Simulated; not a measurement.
## Where the states of Cu$_{2}$Te lie

```cif
data_structure
_symmetry_space_group_name_H-M 'P 1'
_symmetry_Int_Tables_number 1
_cell_length_a 4.3663
_cell_length_b 4.3663
_cell_length_c 4.3663
_cell_angle_alpha 60.000
_cell_angle_beta 60.000
_cell_angle_gamma 60.000
_cell_volume 58.86
loop_
_atom_site_label
_atom_site_type_symbol
_atom_site_fract_x
_atom_site_fract_y
_atom_site_fract_z
_atom_site_occupancy
Te1 Te 0.00000 0.00000 0.00000 1
Cu1 Cu 0.25000 0.25000 0.25000 1
Cu2 Cu 0.75000 0.75000 0.75000 1
```

The runs use the primitive cell with vectors (0.000, 3.087, 3.087), (3.087, 0.000, 3.087), (3.087, 3.087, 0.000) Å, to which the k mesh refers.

The cell was built from the fluorite type and relaxed in the same program, and has space group Fm-3m; it needn't be a known or the stable phase.

No spin–orbit coupling, which matters for the heavy atoms here.

Level of theory: DFT, PBE, all-electron LAPW, scalar-relativistic.

Sampling and basis: a Γ-centred 9×9×9 k mesh, Fermi–Dirac smearing of 0.08 eV, basis error target 1 meV/atom, no spin polarisation.

States per eV and cell, averaged over 0.6 eV, from -13.0 to 5.4 eV, with energies (bin centres) from the Fermi level; empty bins are left out. The partial columns, the largest 4 alone, are projections on Löwdin-orthogonalised atomic shells (those that the program's projection atoms carry: the occupied ones and, for some elements, an empty d or f shell; other empty shells have no column), summed over atoms of an element. Weights on diffuse s and p shells depend on that basis and aren't pure angular character.

```json
{"E (eV)": "-12.8", "total": "1.67", "Cu 3d": "0.05", "Te 5p": "0.01", "Cu 4s": "0.33", "Te 5s": "1.27"}
{"E (eV)": "-12.2", "total": "1.41", "Cu 3d": "0.06", "Te 5p": "0.00", "Cu 4s": "0.08", "Te 5s": "1.25"}
{"E (eV)": "-6.8", "total": "1.25", "Cu 3d": "0.11", "Te 5p": "0.76", "Cu 4s": "0.36", "Te 5s": "0.02"}
{"E (eV)": "-6.2", "total": "1.70", "Cu 3d": "0.22", "Te 5p": "1.01", "Cu 4s": "0.39", "Te 5s": "0.05"}
{"E (eV)": "-5.6", "total": "1.49", "Cu 3d": "0.31", "Te 5p": "0.88", "Cu 4s": "0.26", "Te 5s": "0.02"}
{"E (eV)": "-5.0", "total": "3.02", "Cu 3d": "1.29", "Te 5p": "1.55", "Cu 4s": "0.15", "Te 5s": "0.01"}
{"E (eV)": "-4.4", "total": "2.53", "Cu 3d": "0.97", "Te 5p": "1.52", "Cu 4s": "0.00", "Te 5s": "0.00"}
{"E (eV)": "-3.8", "total": "0.50", "Cu 3d": "0.49", "Te 5p": "0.00", "Cu 4s": "0.00", "Te 5s": "0.00"}
{"E (eV)": "-3.2", "total": "15.23", "Cu 3d": "14.85", "Te 5p": "0.11", "Cu 4s": "0.10", "Te 5s": "0.02"}
{"E (eV)": "-2.6", "total": "10.17", "Cu 3d": "9.77", "Te 5p": "0.17", "Cu 4s": "0.10", "Te 5s": "0.06"}
{"E (eV)": "-2.0", "total": "3.92", "Cu 3d": "2.99", "Te 5p": "0.60", "Cu 4s": "0.19", "Te 5s": "0.07"}
{"E (eV)": "-1.4", "total": "2.13", "Cu 3d": "1.18", "Te 5p": "0.70", "Cu 4s": "0.12", "Te 5s": "0.05"}
{"E (eV)": "-0.8", "total": "1.17", "Cu 3d": "0.52", "Te 5p": "0.55", "Cu 4s": "0.03", "Te 5s": "0.01"}
{"E (eV)": "-0.2", "total": "0.21", "Cu 3d": "0.08", "Te 5p": "0.12", "Cu 4s": "0.00", "Te 5s": "0.00"}
{"E (eV)": "0.4", "total": "0.32", "Cu 3d": "0.03", "Te 5p": "0.03", "Cu 4s": "0.21", "Te 5s": "0.03"}
{"E (eV)": "1.0", "total": "1.56", "Cu 3d": "0.10", "Te 5p": "0.21", "Cu 4s": "0.88", "Te 5s": "0.11"}
{"E (eV)": "1.6", "total": "1.42", "Cu 3d": "0.07", "Te 5p": "0.19", "Cu 4s": "0.65", "Te 5s": "0.06"}
{"E (eV)": "2.2", "total": "0.92", "Cu 3d": "0.03", "Te 5p": "0.12", "Cu 4s": "0.31", "Te 5s": "0.04"}
{"E (eV)": "2.8", "total": "1.65", "Cu 3d": "0.04", "Te 5p": "0.17", "Cu 4s": "0.38", "Te 5s": "0.02"}
{"E (eV)": "3.4", "total": "1.53", "Cu 3d": "0.03", "Te 5p": "0.15", "Cu 4s": "0.27", "Te 5s": "0.01"}
{"E (eV)": "4.0", "total": "1.78", "Cu 3d": "0.03", "Te 5p": "0.16", "Cu 4s": "0.21", "Te 5s": "0.02"}
{"E (eV)": "4.6", "total": "1.31", "Cu 3d": "0.02", "Te 5p": "0.13", "Cu 4s": "0.21", "Te 5s": "0.01"}
{"E (eV)": "5.2", "total": "1.47", "Cu 3d": "0.02", "Te 5p": "0.15", "Cu 4s": "0.29", "Te 5s": "0.01"}
```

(1) Where is the centre of the filled Cu 3d states between -14 eV and the top of the filled states?

## Answers

(1) -3.04 eV from the Fermi level.

The run behind this (3 atoms in its input) needed 43 s of wall time on one thread (processor not recorded). The program was a development build.
